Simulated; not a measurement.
# K, diamond: geometry optimisation

These are results of DFT, revPBE, plane waves (420 eV) with PAW, scalar-relativistic, not measurements. The PAW files were generated under PBE, with cores re-solved for the functional.

k-point mesh 6×6×6, Fermi-Dirac smearing 0.1 eV, no spin polarisation. Cell and atoms relax.

Starting structure:

```yaml
crystal:
  lattice:
    - [0.0, 4.5833978046, 4.5833978046]
    - [4.5833978046, 0.0, 4.5833978046]
    - [4.5833978046, 4.5833978046, 0.0]
  atoms:
    - { symbol: K, position: [0.125, 0.125, 0.125] }
    - { symbol: K, position: [0.875, 0.875, 0.875] }
hamiltonian:
  xc: revpbe
  pseudopotentials:
    kind: paw
    paw:
      K: "pseudopotentials/K.paw"
basis:
  ecutwfc: 420
  fft_grid_basis: typed
kpoints:
  mp_grid: { grid: [6, 6, 6], shift: [0, 0, 0] }
magnetization:
  spin_polarized: false
scf:
  occupations: { method: fermi_dirac, width: 0.1 }
relax:
  max_steps: 60
  f_tol: 0.01
  cell: {}
```

What cell does the relaxation end in?

Fd-3m with a = 9.924 Å; 122.18 Å³ per atom against 96.29 at the start (26.9 %).

How much energy does the relaxation gain?

25.7 meV per atom.

Path of the relaxation (the plane waves are chosen anew near the end, which can shift the energy a little):

```
step  E − E(final) (meV/atom)  V (Å³/atom)  P (GPa)  max force (eV/Å)
   0                    25.66       96.286     0.37             0.000
   1                    21.74       98.085     0.33             0.000
   2                     2.84      113.043     0.10             0.000
   3                     0.31      120.478     0.02             0.000
   4                     0.22      122.183     0.00             0.000
   5                     0.00      122.183     0.01             0.000
```

Time and hardware: the revPBE relaxation behind this (2 atoms in its input) took 5.1 s (wall time) on 2 threads of Intel Xeon Platinum 8488C (Sapphire Rapids). The host was shared, so the time is rough. The program was a development build.
